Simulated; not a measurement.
Below is a relaxed structure of Mo2N. The cell was found from a structure generator's guess, not taken from experiment.

Level of theory: DFT PBE, scalar-relativistic, plane waves, PAW. Cutoff 420 eV, Γ-centred mesh, Gaussian smearing, no spin polarisation.

```yaml
crystal:
  lattice:
    - [2.97354, 0.00000, 0.00000]
    - [0.00000, 2.97354, 0.00000]
    - [0.00000, 0.00000, 4.17428]
  atoms:
    - { symbol: Mo, position: [0.00000, 0.00000, 0.00000] }
    - { symbol: Mo, position: [0.50000, 0.50000, 0.50000] }
    - { symbol: N, position: [0.50000, 0.50000, 0.00000] }
```

Energies over the elements count from the elements' standard structures at the same level (N₂ as a molecule), with no fitted energy shifts.

Q: What space group does it have?

A: P4/mmm (No. 123). Conventional cell: a = 2.974 Å, c = 4.174 Å. Mo on its first site has 4 N at 2.10 Å and 12 Mo at 2.96–2.97 Å; Mo on its second site has 2 N at 2.09 Å and 12 Mo at 2.96–2.97 Å; N is surrounded by 6 Mo at 2.09–2.10 Å.

Q: What is its formation energy per atom?

A: −0.21 eV/atom. It lies below the elements, which doesn't yet make it stable against other compounds or structures.

Q: Is it a metal?

A: Yes, bands cross the Fermi level on the 16×16×12 mesh.

The last run used a 16×16×12 mesh (in the run's order of axes) for its 3-atom cell and Gaussian smearing of 0.10 eV. A later test with randomly moved atoms came back to the same energy, though modes that don't fit the test's cell weren't probed.

Wall time of the runs with 3 atoms in the input, where recorded: PBE single point (3 runs), 1.4 to 5.3 s each; PBE cell relaxation, 26 s. They ran on one thread of Arm Neoverse V2. Launch command: `dft run input.yaml --threads 1 --pin off --max-ram 3072MiB --backend cpu --events-out ev --progress --plain --runs-dir out`. The times give a sense of scale, and aren't a controlled comparison. The hosts were shared, so the times are rough. The program was a development build.
